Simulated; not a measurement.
## GaNi, single run

Run with:

```bash
dft run input.yaml --threads 1 --pin off --max-ram 2560MiB --backend cpu --events-out ev --progress --plain --runs-dir out
```

The input file (plane waves):

```yaml
crystal:
  lattice:
    - [2.869836, 0.0, 0.0]
    - [0.0, 2.869836, 0.0]
    - [0.0, 0.0, 2.869836]
  atoms:
    - { symbol: Ni, position: [0.5, 0.5, 0.5] }
    - { symbol: Ga, position: [0.0, 0.0, 0.0] }
  symmetry: { tolerance: 0.0003 }
kpoints:
  mp_grid: { grid: [6, 6, 6], shift: [0, 0, 0] }
magnetization:
  spin_polarized: false
scf:
  occupations: { method: fermi_dirac, width: 0.0469 }
  max_iter: 100
hamiltonian:
  pseudopotentials: { kind: paw }
  xc: pbe
basis:
  ecutwfc: "400 K"
output:
  forces: true
  stress: true
  eigenvalues: true
```

Origin of the cell: a known structure type with other elements, at an estimated volume, so it need not be a known compound.

Output:

```
Error: inconsistent input (basis.ecutwfc, kpoints): the smallest per-k basis holds n_pw = 0 plane waves (k-point 1, counted from 0 among those solved) but the deck needs at least 17 band(s) per channel, and no run solves more bands than the smallest per-k basis has plane waves; raise basis.ecutwfc until the smallest per-k basis, which caps the automatic band count, holds at least 17 plane waves
```

Question: What is wrong with this input?

Answer: It holds a cutoff in the wrong unit: `basis.ecutwfc` typed as "400 K". The program refused the input.

Run time: the run behind this (2 atoms in its input) lasted 0.13 s of wall time on one thread of Arm Neoverse N1, with a peak memory of 0.073 GiB. The host was shared, and the program was a development build.
